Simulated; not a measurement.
**ZrAl3 (AuCu3 type): other levels of theory at one geometry**

The task here is to estimate one member of a computed series from the others.

Program: an electronic-structure code. Level of theory: DFT at several levels, plane waves, PAW. These are calculated values, not measurements.

1 further run of the same task is left out (it didn't finish). Runs told in other sessions of the task aren't counted.

### Starting point

It takes space group Pm-3m (No. 221, cubic). Conventional cell: a = 4.104 Å, b = 4.104 Å, c = 4.104 Å, α = 90.00°, β = 90.00°, γ = 90.00°. Zr (site symmetry m-3m) has 12 Al at 2.90 Å in its first shell of neighbours. Al (site symmetry 4/mmm) is surrounded by 4 Zr at 2.90 Å and 8 Al at 2.90 Å.

As a file:

```xyz
4
Lattice="4.1043 0.0000 0.0000 0.0000 4.1043 0.0000 0.0000 0.0000 4.1043" Properties=species:S:1:pos:R:3 pbc="T T T"
Zr    0.0000    0.0000    0.0000
Al    0.0000    2.0522    2.0522
Al    2.0522    2.0522    0.0000
Al    2.0522    0.0000    2.0522
```

An earlier run at PBE left this cell at 17.285 Å³/atom and 0.00 GPa (8×8×8 mesh), no gap.

Levels to run: PBE+SOC; r²SCAN; PBEsol; LDA; HSE06. Hardware: 2 threads of Arm Neoverse V1, shared host.

Set-up of the first run:

Input file input.yaml:

```yaml
crystal:
  lattice:
    - [4.1043322881, 0.0, 0.0]
    - [0.0, 4.1043322881, 0.0]
    - [0.0, 0.0, 4.1043322881]
  atoms:
    - { symbol: Zr, position: [0.0, 0.0, 0.0] }
    - { symbol: Al, position: [0.0, 0.5, 0.5] }
    - { symbol: Al, position: [0.5, 0.5, 0.0] }
    - { symbol: Al, position: [0.5, 0.0, 0.5] }
basis:
  ecutwfc: 420
  ecutrho_ratio: 4
kpoints:
  mp_grid: { grid: [8, 8, 8] }
hamiltonian:
  xc: pbe
scf:
  occupations: { method: gaussian, width: 0.05 }
output:
  forces: true
  stress: true
  eigenvalues: true
  populations: true
  dos: { projected: true, de: 0.02 }
  write_density: true
  write_potential: true
  elf: true
  volumetric_format: npy
magnetization:
  noncollinear: true
  spin_orbit: true
```

The run is started by

```console
$ dft run input.yaml --threads 2 --pin off --max-ram 2662MiB --backend cpu --events-out ev --progress --plain --runs-dir out
```

Steps of the session up to this table: PBE+SOC; r²SCAN; PBEsol; LDA; HSE06.

One of the session's tables, all rows but one given; the rest of the session is left out.

```
  level  pressure (GPa)
    PBE             0.0
    LDA            -5.0
 PBEsol               ?
PBE+SOC             0.0
 r²SCAN            -1.5
  HSE06            -1.2
```

**Question.** Estimate the row for PBEsol.

As computed: pressure (GPa): -2.5. In the column «pressure (GPa)» it lies between LDA (-5.0) and r²SCAN (-1.5).

The pressure runs from -5.0 GPa (LDA) to 0.0 GPa (PBE); a negative pressure means that level wants a smaller cell, a positive one a larger cell. Total energies of different levels have different zeros and can't be compared.

To keep in mind: Warnings in the runs' records: stress exchange threshold loose, filled band counts differ across k points, stress scf threshold loose.

Wall time of the runs with 4 atoms in the input: LDA single point, 1.6 s; PBEsol single point, 1.7 s; r2SCAN single point, 4 s; PBE single point with spin-orbit coupling, 12 s; PBE single point, 15 s; HSE06 single point, 40 s. They ran on 2 threads of Arm Neoverse V1. This isn't a like-for-like benchmark. The machines were shared, and the program was a development build.
